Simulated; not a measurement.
# What DFT gives for Cs$_{2}$NaYBr$_{6}$

```
Cs Y Br Na
1.0
     0.00000    5.56780    5.56780
     5.56780    0.00000    5.56780
     5.56780    5.56780    0.00000
Cs Y Br Na
2 1 6 1
Direct
  0.25000 0.25000 0.25000
  0.75000 0.75000 0.75000
  0.00000 0.00000 0.00000
  0.75610 0.24390 0.24390
  0.24390 0.75610 0.24390
  0.24390 0.75610 0.75610
  0.75610 0.24390 0.75610
  0.24390 0.24390 0.75610
  0.75610 0.75610 0.24390
  0.50000 0.50000 0.50000
```

Single point with PBE, no spin polarisation. Cutoff 420 eV, PAW datasets, 4×4×4 Γ-centred k mesh, fermi-dirac filling (width 0.1 eV).

**Question.** What is the formation energy?

**Answer.** -1.84 eV an atom against the elements' usual phases (free molecules for gases, crystals otherwise, with no correction for O₂ or N₂), so it is bound against them; other compounds may still compete. Relaxing would lower it.

**Question.** What is the band gap?

**Answer.** The gap is 4.31 eV, direct at the points sampled.

**Question.** What is the character of the valence top and the conduction bottom?

**Answer.** Within 0.7 eV of the edges, the states project mainly on Br p (98 %) below the gap and on Y d (77 %) above it.

**Question.** Which element gives electrons and which takes them?

**Answer.** Bader charges in e: Cs +0.86, Na +0.85, Y +1.98, Br -0.76. In the mean Y gives up most and Br takes most.

**Question.** Which atom feels the largest force, and which way?

**Answer.** The largest is on Br4 (and as large on other atoms): 0.41 eV/Å, components (0.41, 0.00, 0.00). It makes 180° with the line to a nearest neighbour, Y3 at 2.72 Å, pointing away from it.

Origin: a known structure type with other elements, at an estimated volume, so it need not be a known compound.

Cost: the run behind this (10 atoms in its input) took 79 s (wall time) on one thread (processor not recorded). The program was a development build.
